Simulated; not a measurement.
Computed with DFT PBE, scalar-relativistic, plane waves, PAW. Settings: cutoff 420 eV, Γ-centred meshes spaced at most about 0.3 Å⁻¹, and about 0.25 Å⁻¹ or finer for metals (2π included), Gaussian smearing. No spin polarisation in the final relaxations.

All energies are static (0 K, no zero-point motion).

Two forms of BaBe4 were relaxed alike.

A.

```cif
data_structure
_symmetry_space_group_name_H-M 'Fd-3m:1'
_symmetry_Int_Tables_number 227
_cell_length_a 9.4501
_cell_length_b 9.4501
_cell_length_c 9.4501
_cell_angle_alpha 90.000
_cell_angle_beta 90.000
_cell_angle_gamma 90.000
_cell_volume 843.94
loop_
_atom_site_label
_atom_site_type_symbol
_atom_site_symmetry_multiplicity
_atom_site_Wyckoff_symbol
_atom_site_fract_x
_atom_site_fract_y
_atom_site_fract_z
_atom_site_occupancy
Ba1 Ba 8 b 0.00000 0.00000 0.50000 1
Be1 Be 32 e 0.42252 0.92252 0.42252 1
```

B.

```cif
data_structure
_symmetry_space_group_name_H-M 'Pm-3m'
_symmetry_Int_Tables_number 221
_cell_length_a 4.3314
_cell_length_b 4.3314
_cell_length_c 4.3314
_cell_angle_alpha 90.000
_cell_angle_beta 90.000
_cell_angle_gamma 90.000
_cell_volume 81.26
loop_
_atom_site_label
_atom_site_type_symbol
_atom_site_symmetry_multiplicity
_atom_site_Wyckoff_symbol
_atom_site_fract_x
_atom_site_fract_y
_atom_site_fract_z
_atom_site_occupancy
Ba1 Ba 1 b 0.50000 0.50000 0.50000 1
Be1 Be 1 a 0.00000 0.00000 0.00000 1
Be2 Be 3 d 0.00000 0.50000 0.00000 1
```

Question: Which is lower in energy, and by how much?

Answer: B is lower, by 0.68 eV/atom. A has space group Fd-3m (No. 227), 21.1 Å³/atom and no gap on its mesh; B has space group Pm-3m (No. 221), 16.3 Å³/atom and no gap. Counting all near atoms (those within 1.25 times the shortest distance at each site; a plus sign parts nearer from farther groups; a slash parts the counts of unlike sites), A has Ba 4, Be 3 and B has Ba 12+8, Be 2/6. The denser one is the lower, and pressure would at first widen the difference. Even the lower one lies +0.63 eV/atom against the reference forms of the elements (uncorrected), so neither is stable at this level. In A, Ba is surrounded by 4 Be at 2.82 Å and 4 Ba at 4.09 Å; Be is surrounded by 3 Be at 2.07 Å and 1 Ba at 2.82 Å. In B, around Ba lie 12 Be at 3.06 Å, 8 Be at 3.75 Å and 6 Ba at 4.33 Å; Be on a site of symmetry m-3m has 6 Be at 2.17 Å; Be on a site of symmetry 4/mmm has 2 Be at 2.17 Å, 4 Ba at 3.06 Å and 8 Be at 3.06 Å. Both come from invented guesses. A third cell relaxed alike, in Fmmm, lies 0.47 eV/atom below the lower of the two.

Cells relaxed within their symmetry can be saddle points.

Run times: 3 of the runs behind this (PBE cell relaxation; inputs of 5 to 10 atoms) took 20 s to 2.2 min of wall time each, on one thread of Intel Xeon Platinum 8175M (Skylake/Cascade Lake). Launch command: `dft run input.yaml --threads 1 --pin off --max-ram 2560MiB --backend cpu --events-out ev --progress --plain --runs-dir out`. The hosts were shared, and the program was a development build.
